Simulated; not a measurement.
# Two states of CrSe

```yaml
crystal:
  lattice:
    - [3.54396, 0.00000, 0.00000]
    - [-1.77198, 3.06917, 0.00000]
    - [0.00000, 0.00000, 6.19449]
  atoms:
    - { symbol: Cr, position: [0.00000, 0.00000, 0.00000] }
    - { symbol: Cr, position: [0.00000, 0.00000, 0.50000] }
    - { symbol: Se, position: [0.33330, 0.66670, 0.25000] }
    - { symbol: Se, position: [0.66660, 0.33330, 0.75000] }
```

Level: PBE; 420 eV; 6×6×3 Γ-centred mesh; fermi-dirac occupations (width 0.1 eV); the program, fixed geometry.

State A: Cr1 along (0.00, 0.00, 1.00), Cr2 along (0.00, 0.00, 1.00) (spinors with spin-orbit coupling). State B: Cr1 along (0.00, 0.00, 1.00), Cr2 along (0.00, 0.00, -1.00) (spinors with spin-orbit coupling).

**Question.** Compare the two self-consistent states.

**Answer.** State B is lower by 17.7 meV an atom at zero smearing.

```json
{"state": "A", "free energy (meV/atom)": "17.8", "largest moment in a small sphere (μB)": "2.94", "net moment (μB/cell)": "6.84", "gap on mesh (eV)": "metal", "pressure (GPa)": "6.8", "largest force (eV/Å)": "0.00"}
{"state": "B", "free energy (meV/atom)": "0.0", "largest moment in a small sphere (μB)": "2.67", "net moment (μB/cell)": "0.00", "gap on mesh (eV)": "metal", "pressure (GPa)": "2.2", "largest force (eV/Å)": "0.00"}
```

Origin: a known structure type with other elements, at an estimated volume, so it need not be a known compound. Caveats: the k mesh is coarse if the cell is a metal; the SCF threshold is loose for a stress.

Run times: of two timed runs behind this (inputs of 4 atoms), the shorter took 67 s of wall time and the longer 95 s, on 2 threads (processor not recorded). The program was a development build.
